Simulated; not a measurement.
GaBiSe3: from a guess to a relaxed structure

Theory: DFT PBE, scalar-relativistic, plane waves, PAW. Cutoff 420 eV, Gaussian smearing, Γ-centred meshes. Cell and atoms relax first on a coarse mesh, the cell is then made exact in the group found at 0.06 to 0.08 Å, and last on a converged mesh; the steps can't lower the symmetry of their start. No spin polarisation.

Recipe of this trial structure of GaBiSe3: species swapped into a database cell of KNbO3 (Amm2, No. 38), with Bi on the K sites, Ga on the Nb sites and Se on the O sites. Its size is a rough estimate.

```
Ga Bi Se
1.0
     4.77001    0.00000    0.00000
     0.00000    3.42129    3.43348
     0.00000   -3.42129    3.43348
Ga Bi Se
1 1 3
Direct
  0.00000 0.99964 0.99964
  0.50000 0.51195 0.51195
  0.00000 0.53341 0.02870
  0.00000 0.02870 0.53341
  0.50000 0.03430 0.03430
```

Formation energies are uncorrected and refer to the elements' standard structures at the same level.

Question: Where does the relaxation end?

Answer: The symmetry stays Amm2 (No. 38). The volume per atom grows by 45.4 %, from 22.4 to 32.6 Å³. The shortest distance goes from 2.26 Å (Ga–Se) to 2.41 Å (Ga–Se). The end is written in a standard setting, so origin, axes and order of atoms can differ from the start's. Conventional cell: a = 4.197 Å, b = 7.610 Å, c = 10.204 Å. Around Ga lie 4 Se at 2.41–2.50 Å; around Bi lie 5 Se at 2.80–2.94 Å; around Se on a site of symmetry m lie 1 Ga at 2.41 Å and 2 Bi at 2.94 Å; Se on a site of symmetry mm2 has 2 Ga at 2.50 Å and 1 Bi at 2.80 Å.

```cif
data_structure
_symmetry_space_group_name_H-M 'P 1'
_symmetry_Int_Tables_number 1
_cell_length_a 4.1969
_cell_length_b 6.3645
_cell_length_c 6.3645
_cell_angle_alpha 73.426
_cell_angle_beta 90.000
_cell_angle_gamma 90.000
_cell_volume 162.94
loop_
_atom_site_label
_atom_site_type_symbol
_atom_site_fract_x
_atom_site_fract_y
_atom_site_fract_z
_atom_site_occupancy
Ga1 Ga 0.00000 0.97452 0.97452 1
Bi1 Bi 0.50000 0.38225 0.38225 1
Se1 Se 0.00000 0.57942 0.06434 1
Se2 Se 0.00000 0.06434 0.57942 1
Se3 Se 0.50000 0.10746 0.10746 1
```

Question: Give its energy and gap.

Answer: The energy over the elements is −0.35 eV/atom. The gap on the 8×6×6 mesh of the 5-atom cell is 0.03 eV.

The last run used Gaussian smearing of 0.01 eV. These runs have no spin–orbit coupling, which can matter for Bi. The reference form of Se is held partly by dispersion forces, which this level lacks. Small gaps are read on the mesh alone, and bands can cross between its points. Symmetry constrained the relaxation, so the result can be a saddle point. Another cell of the same search, in Pm, lies 95 meV/atom lower, so this cell isn't the stable form at this level.

Cost: 3 of the runs behind this (PBE cell relaxation; inputs of 5 atoms) took 1.9 to 18 min of wall time each, on one thread of Intel Xeon at 2.7 GHz. Launch command: `dft run input.yaml --threads 1 --pin off --max-ram 2560MiB --backend cpu --events-out ev --progress --plain --runs-dir out`. The hosts were shared with other jobs. The program was a development build.
